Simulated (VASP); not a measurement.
# Cu: equation of state in the RPA

Cu, Fm-3m (no. 225), 1 atom in the cell. PBE, RPA total energies; PAW potentials Cu_GW (PBE set).

k mesh of the exchange step: 6 × 6 × 6; Volumes (share of the given one): 0.92, 0.96, 1, 1.04, 1.08.

## Input

INCAR.step1:
```
SYSTEM = Cu
  ISMEAR = 0
  SIGMA = 0.1
  EDIFF = 1E-8
  PREC = Accurate
  LASPH = .TRUE.
  LREAL = .FALSE.
  LCHARG = .FALSE.
  ENCUT = 500
  GGA = PE
  LWAVE = .TRUE.
  ALGO = Normal
  KPAR = 8
```

INCAR.step2, as INCAR.step1 but for:
```
- LWAVE = .TRUE.
- ALGO = Normal
+ ALGO = Eigenval
+ NELM = 1
+ LWAVE = .FALSE.
+ PRECFOCK = Fast
+ LHFCALC = .TRUE.
+ AEXX = 1.0
+ ALDAC = 0.0
+ AGGAC = 0.0
```

INCAR.step3:
```
SYSTEM = Cu
  ISMEAR = 0
  SIGMA = 0.1
  EDIFF = 1E-8
  PREC = Accurate
  LASPH = .TRUE.
  LREAL = .FALSE.
  LCHARG = .FALSE.
  ENCUT = 500
  GGA = PE
  ALGO = ACFDT
  NOMEGA = 16
  LWAVE = .FALSE.
  PRECFOCK = Fast
  ESF_SPLINES = .TRUE.
```

KPOINTS:
```
k-points
0
Gamma
  6 6 6
```

POSCAR.step1:
```
Cu
1.0
    0.0000000000      1.7579543034      1.7579543034
    1.7579543034      0.0000000000      1.7579543034
    1.7579543034      1.7579543034      0.0000000000
Cu
1
Direct
    0.0000000000      0.0000000000      0.0000000000
```

POSCAR.step4:
```
Cu
1.0
    0.0000000000      1.7830713297      1.7830713297
    1.7830713297      0.0000000000      1.7830713297
    1.7830713297      1.7830713297      0.0000000000
Cu
1
Direct
    0.0000000000      0.0000000000      0.0000000000
```

POSCAR.step7:
```
Cu
1.0
    0.0000000000      1.8075000000      1.8075000000
    1.8075000000      0.0000000000      1.8075000000
    1.8075000000      1.8075000000      0.0000000000
Cu
1
Direct
    0.0000000000      0.0000000000      0.0000000000
```

POSCAR.step10:
```
Cu
1.0
    0.0000000000      1.8312856224      1.8312856224
    1.8312856224      0.0000000000      1.8312856224
    1.8312856224      1.8312856224      0.0000000000
Cu
1
Direct
    0.0000000000      0.0000000000      0.0000000000
```

POSCAR.step13:
```
Cu
1.0
    0.0000000000      1.8544689142      1.8544689142
    1.8544689142      0.0000000000      1.8544689142
    1.8544689142      1.8544689142      0.0000000000
Cu
1
Direct
    0.0000000000      0.0000000000      0.0000000000
```

Commands (each step's output is kept before the next begins):
```
cat potpaw_PBE.64/Cu_GW/POTCAR > POTCAR
cp INCAR.step1 INCAR
cp POSCAR.step1 POSCAR
mpirun -np 8 vasp_std > vasp.out
cp INCAR.step2 INCAR
mpirun -np 8 vasp_std > vasp.out
rm WAVECAR CHG
cp INCAR.step3 INCAR
mpirun -np 8 vasp_std > vasp.out
rm WAVECAR CHG
cp INCAR.step1 INCAR
cp POSCAR.step4 POSCAR
mpirun -np 8 vasp_std > vasp.out
cp INCAR.step2 INCAR
mpirun -np 8 vasp_std > vasp.out
rm WAVECAR CHG
cp INCAR.step3 INCAR
mpirun -np 8 vasp_std > vasp.out
rm WAVECAR CHG
cp INCAR.step1 INCAR
cp POSCAR.step7 POSCAR
mpirun -np 8 vasp_std > vasp.out
cp INCAR.step2 INCAR
mpirun -np 8 vasp_std > vasp.out
rm WAVECAR CHG
cp INCAR.step3 INCAR
mpirun -np 8 vasp_std > vasp.out
rm WAVECAR CHG
cp INCAR.step1 INCAR
cp POSCAR.step10 POSCAR
mpirun -np 8 vasp_std > vasp.out
cp INCAR.step2 INCAR
mpirun -np 8 vasp_std > vasp.out
rm WAVECAR CHG
cp INCAR.step3 INCAR
mpirun -np 8 vasp_std > vasp.out
rm WAVECAR CHG
cp INCAR.step1 INCAR
cp POSCAR.step13 POSCAR
mpirun -np 8 vasp_std > vasp.out
cp INCAR.step2 INCAR
mpirun -np 8 vasp_std > vasp.out
rm WAVECAR CHG
cp INCAR.step3 INCAR
mpirun -np 8 vasp_std > vasp.out
```

## Result

- RPA volume at rest (Å³/atom): 11.48
- RPA bulk modulus (GPa): 142
- PBE volume at rest (Å³/atom): 12.06
- PBE bulk modulus (GPa): 138

Energy against volume (meV/atom, each curve from its lowest point):

| Volume (Å³/atom) | PBE | Exact exchange, no correlation | RPA total |
|---|---|---|---|
| 10.87 | 61.2 | 237.9 | 14.5 |
| 11.34 | 19.5 | 151.3 | 0 |
| 11.81 | 0.7 | 85.2 | 1.8 |
| 12.28 | 0 | 36 | 21.6 |
| 12.76 | 13.6 | 0 | 52.3 |

VASP 6.6.1 took 1070 s on 8 cores (Intel Xeon 6975P-C (Granite Rapids)), a shared host.
